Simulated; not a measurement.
How settings move the G0W0 gap of CsCl (rocksalt)

CsCl (rocksalt), relaxed with r2SCAN; one-shot G0W0 without spin-orbit coupling. These are computed values for a spin-unpolarised cell that may be hypothetical; none is a measurement.

```
Cs Cl
1.0
     0.00000    3.50229    3.50229
     3.50229    0.00000    3.50229
     3.50229    3.50229    0.00000
Cs Cl
1 1
Cartesian
  0.0000 0.0000 0.0000
  3.5023 3.5023 3.5023
```

Gaps are read over the mesh points alone. G0W0 here is at a finite number of bands, screening cutoff and k mesh, not at the basis limit.
```csv
start,potentials,frequency model,mesh,empty bands,screening cutoff (eV),Kohn-Sham gap (eV),G0W0 gap (eV)
PBE,PAW,contour deformation,4×4×4,195,100,4.92,7.30
PBE,PAW,contour deformation,4×4×4,471,180,4.92,7.47
PBE,PAW,contour deformation,4×4×4,914,260,4.92,7.54
HSE06,PAW,contour deformation,4×4×4,471,180,6.17,8.05
r2SCAN,PAW,contour deformation,4×4×4,471,180,5.49,7.78
PBE0,PAW,contour deformation,4×4×4,471,180,6.91,8.27
PBE,PAW,Godby-Needs pole,4×4×4,471,180,4.92,7.45
PBE,PAW,contour deformation,6×6×6,139,80,4.92,7.22
PBE,norm-conserving,contour deformation,4×4×4,471,180,4.92,7.47
```

G0W0 moves the gap on the mesh from 4.92 eV (PBE) to 7.54 eV (X to Γ). Renormalisation factors Z lie between 0.79 and 0.87.

Raising bands and cutoff together moves the gap by +0.17 eV (100 to 180 eV), then +0.07 eV (180 to 260 eV); the last step is still large, so the basis limit isn't reached. Starting from HSE06 (6.17 eV against PBE's 4.92 eV) gives 8.05 eV, +0.58 eV from G0W0@PBE at the same screening cutoff. Starting from r2SCAN (5.49 eV against PBE's 4.92 eV) gives 7.78 eV, +0.31 eV from G0W0@PBE at the same screening cutoff. Starting from PBE0 (6.91 eV against PBE's 4.92 eV) gives 8.27 eV, +0.80 eV from G0W0@PBE at the same screening cutoff. The Godby-Needs plasmon pole differs from contour deformation by -0.02 eV. Norm-conserving potentials (wave cutoff 789 eV against 420 eV) shift the quasiparticle gap by 0.00 eV and the PBE gap by 0.00 eV. r2SCAN runs take a wave cutoff of 500 eV.

Cost: 9 timed runs behind this (inputs of 2 atoms) needed 6 to 20 s of wall time each (median 12 s), on one NVIDIA H100 GPU, with 2 threads of AMD EPYC 7R13 (Zen 3). The hosts were shared, and the program was a development build.
